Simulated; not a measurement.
**GaS₂ polymorphs, one row open**

Computed with an electronic-structure code, DFT PBE, scalar-relativistic, plane waves, PAW. All cells share a 420 eV cutoff and Γ-centred k meshes spaced at most about 0.3 Å⁻¹ (about 0.25 or finer for metals, 2π included). No spin polarisation.

All energies are static (0 K, no zero-point motion). Rows are sorted by volume; energies count from the lowest form computed. Coordination counts S atoms around Ga (those within 1.25 times the shortest such distance or 1.15 times the sum of covalent radii, 1.27 where that leaves under three; the shortest distance is added where it exceeds 1.18 times the sum of covalent radii). The table shows 5 of 8 forms computed.

```
row                      form    source  atoms     coordination  V (Å³/atom)  gap on mesh (eV)  ΔE (meV/atom)
  1                  P6_3/mmc  invented      6             Ga 6         18.4                 0             74
  2  3R molybdenite type, R3m  invented      3             Ga 6         18.8                 0             91
  3                    P4/mmm  invented      3  Ga 8 from 2.7 Å         19.2                 0            383
  4                    P4/mmm  invented      3  Ga 8 from 2.9 Å         21.5                 0              ?
  5                     P-3m1  invented      3             Ga 6         23.4                 0              0
```

The cell of row 4:

```cif
data_structure
_symmetry_space_group_name_H-M 'P4/mmm'
_symmetry_Int_Tables_number 123
_cell_length_a 3.6437
_cell_length_b 3.6437
_cell_length_c 4.8519
_cell_angle_alpha 90.000
_cell_angle_beta 90.000
_cell_angle_gamma 90.000
_cell_volume 64.42
loop_
_atom_site_label
_atom_site_type_symbol
_atom_site_symmetry_multiplicity
_atom_site_Wyckoff_symbol
_atom_site_fract_x
_atom_site_fract_y
_atom_site_fract_z
_atom_site_occupancy
Ga1 Ga 1 a 0.00000 0.00000 0.00000 1
S1 S 2 h 0.50000 0.50000 0.29250 1
```

Question: How far above the lowest form does the open row lie?

Answer: 184 meV/atom, which puts it above row 2 and below row 3. Counting S atoms around Ga, row 4 has Ga 8 from 2.9 Å and the lowest form (row 5) has Ga 6. Row 4 holds S–S pairs (shortest 2.01 Å); in the lowest form (row 5) the shortest S–S distance is 3.35 Å.

An observed structure of this formula, if there is one, may be missing.

Weakly bound directions are ill-defined at this level, which has no dispersion term (P-3m1, P6_3/mmc, R3m), and this can change margins and order among such cells. In P-3m1, R3m, P4/mmm at 21.5 Å³/atom, P4/mmm at 19.2 Å³/atom an odd number of electrons in the primitive cell allows no gap without spin; a larger cell or a magnetic state could open one. Cells relaxed within their symmetry can be saddle points. Some structure types and database cells were kept out of the candidates from the start, so a known form may be missing.

Forming S–S bonds does not by itself make GaS₂ favourable. The 2.01 Å contact in row 4 is a normal single bond, yet this form lies 184 meV/atom above the lowest one, where sulfur is unpaired. The likely reason is electron count. Gallium prefers the trivalent state, so a lattice of separate sulfide ions is one electron short per formula unit and leaves holes in the S 3p band, whereas pairing all the sulfur leaves one electron too many, to enter Ga 4s or S–S antibonding states. Pairing also costs Ga–S bonding here: eight contacts from 2.9 Å are long and individually weak, so the higher coordination number does not mean stronger bonding.

Trivalent gallium would be balanced if half the sulfur were paired, an arrangement that a cell with one formula unit cannot hold. This suggests that larger, mixed sulfide–disulfide cells could lie lower. The ranking also leaves open whether any of these forms would survive decomposition into Ga₂S₃ and sulfur.
